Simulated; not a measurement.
BeS built on the NiAs prototype was put through the program (plane waves). The cell was relaxed beforehand with r2SCAN.

Structure:
```
CELL_PARAMETERS angstrom
3.30024 0.00000 0.00000
-1.65012 2.85809 0.00000
0.00000 0.00000 5.25522
ATOMIC_POSITIONS crystal
Be 0.00000 0.00000 0.00000
Be 0.00000 0.00000 0.50000
S 0.33333 0.66667 0.25000
S 0.66667 0.33333 0.75000
```

Main lines of the log:
```
scf.n_extra_bands = 5 over 8 filled bands (N_el = 16.0): the run solves 13 bands
Functional definition: HSE06
Crystal: 4 atoms, lattice volume = 49.569 Å³
Basis set: ecut = 420 eV, 977 PW (Γ)
Bands: 13, of which v1, the nominal top of the filled ones, is band 8 counted from 1 (7 counted from 0)
Symmetry: 24 space group operations
Space group: P63/mmc (ITA 194)
k-points: 21 of 144
[warm-up without exact exchange]
SCF 1 stopped early in 2 iterations: F = -1991.842798 eV  dr2 = 1.10e-4
[exact exchange on]
Exchange kernel: α = 0.2500, screened, ω = 0.2079 Å⁻¹, Wigner–Seitz truncation, v(0) = 1044.9429 eV·Å³, q-mesh 6×6×4
SCF 2 stopped early in 5 iterations: F = -1993.314270 eV  dr2 = 4.14e-6
hybrid outer 1: dexx = +5.209e-3 eV, tail = 1.10e-5 eV
SCF 3 converged in 5 iterations: F = -1993.314253 eV  dr2 = 7.12e-10
hybrid outer 2: dexx = +1.177e-7 eV, tail = 1.78e-9 eV, Δε = 1.42e-3 eV
NSCF: frozen V_eff on 6 k-points
Free energy (F): -1993.314253 eV
Fermi energy:    7.533513 eV
--- Forces (eV/Å), atoms counted from 1 ---
  atom   1  Be      0.00000      0.00000      0.00000
  atom   2  Be      0.00000      0.00000      0.00000
  atom   3  S       0.00000      0.00000      0.00000
  atom   4  S       0.00000      0.00000      0.00000
--- Stress (GPa, compression-positive) ---
       -1.728873       0.000000       0.000000
        0.000000      -1.728873       0.000000
        0.000000       0.000000      -1.912110
  P = ⅓ Tr σ = -1.7900 GPa (-17.900 kbar)
--- Band table (eV; the first three rows and the last of 21) ---
  k-point 0: bands = […, -0.4172, 6.6770, 6.6770, 6.7234, 6.7234, 7.5335, 11.9630, 13.4383, 14.4392, 14.4392, …]
  k-point 1: bands = […, 0.6888, 5.9930, 6.7234, 6.7234, 6.7561, 6.7561, 12.2170, 13.5301, 14.0370, 14.0370, …]
  k-point 2: bands = […, 3.1825, 3.1825, 6.7806, 6.7806, 6.7806, 6.7806, 12.8933, 12.8933, 13.8096, 13.8096, …]
  k-point 20: bands = […, 0.9042, 0.9042, 0.9417, 0.9417, 6.7432, 6.7432, 12.3961, 12.3961, 13.1302, 13.1302, …]
```

The file bands.tsv (bands near the Fermi energy, numbered from 0, rounded):
```tsv
# k_distance	band_3	band_4	band_5	band_6	band_7	band_8	band_9	band_10	band_11
# fermi_ev = 7.533513
# [0, 0, 0] at k_distance = 0.000000
# [0.5, 0, 0] at k_distance = 1.099194
# [0.3333333333, 0.3333333333, 0] at k_distance = 1.733813
# [0, 0, 0.5] at k_distance = 3.136788
# [0.5, 0, 0.5] at k_distance = 4.235982
# [0.3333333333, 0.3333333333, 0.5] at k_distance = 4.870602
# levels_relative_to = fermi_ev
0.000	-0.857	-0.857	-0.810	-0.810	0.000	4.430	5.905	6.906	6.906
1.099	-6.438	-5.376	-3.761	-2.849	-0.677	3.987	4.829	4.866	4.916
1.734	-5.323	-4.740	-4.740	-4.029	-4.029	2.265	8.776	8.776	9.344
3.137	-4.351	-0.753	-0.753	-0.753	-0.753	5.360	5.360	6.276	6.276
4.236	-7.839	-2.615	-2.615	-2.425	-2.425	4.063	4.063	5.410	5.410
4.871	-6.629	-6.592	-6.592	-0.790	-0.790	4.863	4.863	5.597	5.597
```
In order the rows are Γ, M, K, A, L, H.

**Question.** Reconstruct the input.

**Answer.**
```yaml
crystal:
  # lattice and atoms as above
kpoints:
  mp_grid: { grid: [6, 6, 4] }
  band_path:
    path:
      - [0.0, 0.0, 0.0]
      - [0.5, 0.0, 0.0]
      - [0.3333333333, 0.3333333333, 0.0]
      - [0.0, 0.0, 0.5]
      - [0.5, 0.0, 0.5]
      - [0.3333333333, 0.3333333333, 0.5]
    npoints: 1
hamiltonian:
  xc: hse06
scf:
  occupations: { method: fixed }
  n_extra_bands: 5
output:
  forces: true
  stress: true
  eigenvalues: true
```
The exchange loop shows exact exchange. A single point prints forces and stress when the output block asks for them. This is the file that was run, less any keys that only write grids; thresholds and some counts can't be read off the log exactly.

Run as `dft run input.yaml --threads 2 --pin off --max-ram 2211MiB --backend cpu --events-out ev --progress --plain --runs-dir out`. It took 36 s on 2 threads of Arm Neoverse V1, on a shared host; peak host memory 0.97 GiB.

The calculation is spin-unpolarised, and the structure need not be a phase that has been made.

The program warns that its thresholds are loose for a hybrid's stress.
